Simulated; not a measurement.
## What strain does to YN (zincblende)

YN in the zincblende structure, relaxed with r2SCAN. The symmetry is F-43m (No. 216, cubic); conventional cell a = 5.267 Å, 18.27 Å³ an atom. Y is surrounded by 4 N at 2.28 Å; N is surrounded by 4 Y at 2.28 Å.

The axes x, y and z are those of this cell:
```
CELL_PARAMETERS angstrom
0.00000 2.63372 2.63372
2.63372 0.00000 2.63372
2.63372 2.63372 0.00000
ATOMIC_POSITIONS crystal
Y 0.00000 0.00000 0.00000
N 0.25000 0.25000 0.25000
```

Unstrained: PBE gives an indirect gap of 2.075 eV, from W to Γ; the least direct gap is 2.215 eV at W. The r2SCAN gap is indirect, 2.508 eV (W to Γ), below the direct gap of 2.581 eV at W. The HSE06 gap is indirect, 3.055 eV (W to Γ), below the direct gap of 3.252 eV at W. Meshes: PBE 8×8×8, r2SCAN 8×8×8, HSE06 6×6×6. Strains are changes of length per length, and xy shears are angles. After each strain the atoms were relaxed again with r2SCAN within the symmetry that the strain leaves, so tilts or polar shifts that break it weren't tested; points keep the names that they have in the unstrained zone. The cell comes from a prototype generator: it can be a known phase or a hypothetical one. Spin polarisation is off.

Changes of the least gap in eV (an overlap counts as a negative gap):
```
                                      strain  volume change (%)  space group     PBE  r2SCAN   HSE06  energy rise, r2SCAN (meV/atom)
                     uniaxial +4.6 % along z               +4.6        I-4m2  -0.158  -0.162       –                            17.0
                uniaxial +4.23 % along [111]               +4.2          R3m  -0.111  -0.114  -0.125                            19.3
xy shear, engineering strain (angle) -0.81 %                0.0         Imm2  -0.001  +0.000       –                             0.2
```

Uniaxial +4.6 % along z, other directions held. r2SCAN: the gap goes from 2.508 to 2.346 eV (-0.162 eV); the edges go from W → Γ to (3/8, -1/2, -1/8) → Γ. Stress change with r2SCAN, compression positive: xx -4.28, yy -4.28, zz -6.46 GPa.

Uniaxial +4.23 % along [111], other directions held. HSE06: the gap goes from 3.055 to 2.930 eV (-0.125 eV). Stress change with r2SCAN, compression positive: xx -4.56, yy -4.56, zz -4.56, xy -1.65, xz -1.65, yz -1.65 GPa.

Xy shear, engineering strain (angle) -0.81 %. r2SCAN: the gap goes from 2.508 to 2.508 eV (0.000 eV). Stress change with r2SCAN, compression positive: xx 0.00, yy 0.00, zz -0.01, xy +0.45 GPa.

The meshes of the hybrids are coarse, so their gaps aren't converged to the digits shown.

Wall times with 2 atoms in the input: PBE single point (4 runs), 0.83 to 1.6 s each; r2SCAN single point (4 runs), 1.6 to 3.8 s each; HSE06 single point (2 runs), 21 to 52 s each. They ran on 2 to 4 threads (processor not recorded). The times give a sense of scale, and aren't a controlled comparison. The program was a development build.
